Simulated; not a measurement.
Theory: DFT PBE, scalar-relativistic, plane waves, PAW. Settings: cutoff 420 eV, Γ-centred meshes spaced at most about 0.3 Å⁻¹, and about 0.25 Å⁻¹ or finer for metals (2π included), Gaussian smearing. No spin polarisation.

Temperature and zero-point effects are left out.

Compare these two cells of LiTaH6, each relaxed at this level.

1.

Space group C2 (No. 5). a = 5.900 Å, b = 3.317 Å, c = 5.879 Å, α = 90.00°, β = 110.57°, γ = 90.00°
| atom | site | symmetry | x | y | z |
| --- | --- | --- | --- | --- | --- |
| Li | 2a | 2 | 0.0000 | 0.3509 | 0.0000 |
| Ta | 2b | 2 | 0.0000 | 0.9035 | 0.5000 |
| H | 4c | 1 | 0.0976 | 0.8242 | 0.8397 |
| H | 4c | 1 | 0.1466 | 0.3165 | 0.6837 |
| H | 4c | 1 | 0.1659 | 0.2377 | 0.3489 |

2.

Space group C222 (No. 21). a = 3.370 Å, b = 6.473 Å, c = 5.640 Å, α = 90.00°, β = 90.00°, γ = 90.00°
| atom | site | symmetry | x | y | z |
| --- | --- | --- | --- | --- | --- |
| Li | 2a | 222 | 0.0000 | 0.0000 | 0.0000 |
| Ta | 2c | 222 | 0.5000 | 0.0000 | 0.5000 |
| H | 8l | 1 | 0.6620 | 0.1024 | 0.2224 |
| H | 4h | .2. | 0.5000 | 0.3261 | 0.5000 |

Task: Which is lower in energy, and by how much?

Result: Cell 1 is lower, by 104 meV/atom. Cell 1 has space group C2 (No. 5), 6.7 Å³/atom and a gap of 0.49 eV on its mesh; cell 2 has space group C222 (No. 21), 7.7 Å³/atom and no gap. Counting H atoms around Li and Ta (those within 1.25 times the shortest such distance or 1.15 times the sum of covalent radii, 1.27 where that leaves under three; a plus sign parts nearer from farther groups), cell 1 has Li 10, Ta 8+2 and cell 2 has Li 4, Ta 4+6. The denser one is the lower, and pressure would at first widen the difference. In cell 1, Li has 4 H at 1.97–2.02 Å and 6 H at 2.16–2.31 Å; Ta is surrounded by 2 H at 1.77 Å, 6 H at 1.89–1.94 Å and 2 H at 2.25 Å; around H on its first site lie 1 Ta at 1.89 Å, 4 H at 1.94–2.08 Å, 1 Li at 2.02 Å and 2 Li at 2.16–2.23 Å; 2 more sites not described. In cell 2, around Li lie 4 H at 1.82 Å; around Ta lie 4 H at 1.79 Å and 6 H at 2.03–2.11 Å; H on a site of symmetry 1 has 1 H at 1.72 Å, 1 Ta at 1.79 Å, 1 Li at 1.82 Å, 2 H at 1.99–2.00 Å and 1 H at 2.20 Å; 1 more site not described. Origin: cell 1, invented, then shaken at random and relaxed again; cell 2, invented. Shaken at random and relaxed again, cell 2 falls into cell 1, 104 meV/atom lower, so it is a saddle point or a shallow minimum.

These runs have no spin–orbit coupling, which can matter for Ta. Kohn–Sham gaps at this level usually fall short of measured ones. With hydrogen, zero-point motion can shift such differences by 10 meV/atom or more. Cells without such a test can be saddle points.
